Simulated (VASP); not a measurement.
# MgTe: single point with HSE06

The system is MgTe.

```xyz
4
Lattice="4.2102 0.0000 0.0000 -2.1051 3.6462 0.0000 0.0000 0.0000 6.8611" Properties=species:S:1:pos:R:3 pbc="T T T"
Mg    0.0000    0.0000    0.0000
Mg    0.0000    0.0000    3.4305
Te    0.0000    2.4308    1.7153
Te    2.1051    1.2154    5.1458
```

The cell was built by a generator and needn't be a form met in nature.

```yaml
Program: VASP 6.6.1
Task: single point
Functional: HSE06
Potentials_or_basis: VASP PAW PBE potentials, release 64 (Mg, Te)
Cutoff: 520 eV
k_mesh: 6 × 6 × 2
Occupations: gaussian, width 0.01 eV
Spin: no spin polarisation
Dipole_correction: no
Exchange_at_q_=_0: truncated
Grid_for_exact_exchange_PRECFOCK: Normal
Screening_parameter: 0.2079 1/A
Further_INCAR_settings: ALGO = Normal; EDIFF = 1e-06; NBANDS = 16
```

The pressure is -0.7 GPa and the band gap on the k mesh is 1.48 eV, indirect (least direct gap 2.57 eV).

Stress tensor (GPa, compression positive):
```
-0.68  0.00  0.00
 0.00 -0.68  0.00
 0.00  0.00 -0.80
```

Levels at points of the mesh, in eV from the valence-band top:
```tsv
k point	band 5	band 6	band 7	band 8	band 9	band 10	band 11	band 12
(0.00, 0.00, 0.00)	-0.62	-0.16	-0.16	0.00	2.57	3.66	5.93	6.20
(0.50, 0.00, 0.00)	-3.15	-2.05	-1.98	-0.63	2.96	3.11	4.00	5.22
(0.00, 0.00, 0.50)	-0.38	-0.38	-0.38	-0.38	3.70	3.70	5.83	5.83
(0.50, 0.00, 0.50)	-1.61	-1.61	-1.46	-1.46	2.80	2.80	4.37	4.37
```

Wall time 14 min on 1 thread of AMD EPYC 9R45 (Zen 5) (shared host), peak memory 0.32 GiB.

Caveat: the k mesh is coarse (spacing up to 0.46 Å⁻¹), so the values aren't converged, least of all with exact exchange; the PAW data sets were made with another functional, which shifts forces and pressure a little; spin-orbit coupling is left out, which moves the levels of the heavy elements. A k mesh can miss the band edges.
